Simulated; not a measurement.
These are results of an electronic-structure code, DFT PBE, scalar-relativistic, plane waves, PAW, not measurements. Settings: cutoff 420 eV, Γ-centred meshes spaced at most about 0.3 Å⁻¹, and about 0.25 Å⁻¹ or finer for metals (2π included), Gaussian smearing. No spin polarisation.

Each guess is relaxed in cell and atoms at zero pressure, on a coarse mesh first where it starts far from rest and then on a converged one. The steps can't lower the symmetry of the start, but it can rise. Energies are static (0 K, no zero-point motion).

Two unrelaxed guesses for Bi₄O:

A.

Space group R-3m:H (No. 166). a = 5.941 Å, b = 5.941 Å, c = 13.285 Å, α = 90.00°, β = 90.00°, γ = 120.00°
```json
{"atom": "Bi", "site": "9e", "symmetry": ".2/m", "x": "0.1667", "y": "0.3333", "z": "0.3333"}
{"atom": "Bi", "site": "3a", "symmetry": "-3m", "x": "0.0000", "y": "0.0000", "z": "0.0000"}
{"atom": "O", "site": "3b", "symmetry": "-3m", "x": "0.3333", "y": "0.6667", "z": "0.1667"}
```

B.

Space group Pm-3m (No. 221). a = 5.072 Å, b = 5.072 Å, c = 5.072 Å, α = 90.00°, β = 90.00°, γ = 90.00°
```tsv
atom	site	symmetry	x	y	z
Bi	3d	4/mm.m	0.5000	0.0000	0.0000
Bi	1b	m-3m	0.5000	0.5000	0.5000
O	1a	m-3m	0.0000	0.0000	0.0000
```

Question: Which guess leads to the lower structure, and by how much?

Answer: B ends lower, by 12 meV/atom. A: R-3m at 27.1 Å³/atom → R-3m at 26.3 Å³/atom; B: Pm-3m at 26.1 Å³/atom → Pm-3m at 26.2 Å³/atom. Counting Bi atoms around O (those within 1.25 times the shortest such distance or 1.15 times the sum of covalent radii, 1.27 where that leaves under three; the shortest distance is added where it exceeds 1.18 times the sum of covalent radii), the end of A and the end of B both have O 6 from 2.5 Å. End of A. Conventional cell: a = 7.098 Å, c = 9.037 Å. Bi on a site of symmetry 2/m is surrounded by 2 O at 2.54 Å and 12 Bi at 3.55–3.64 Å; Bi on a site of symmetry -3m is surrounded by 12 Bi at 3.55–3.64 Å; O has 6 Bi at 2.54 Å. End of B. Conventional cell: a = 5.079 Å. Bi on a site of symmetry 4/mmm is surrounded by 2 O at 2.54 Å and 12 Bi at 3.59 Å; around Bi on a site of symmetry m-3m lie 12 Bi at 3.59 Å; O has 6 Bi at 2.54 Å.

Ends held by symmetry can be saddle points. For metals, differences of a few meV/atom aren't resolved. These runs have no spin–orbit coupling, which can matter for Bi.
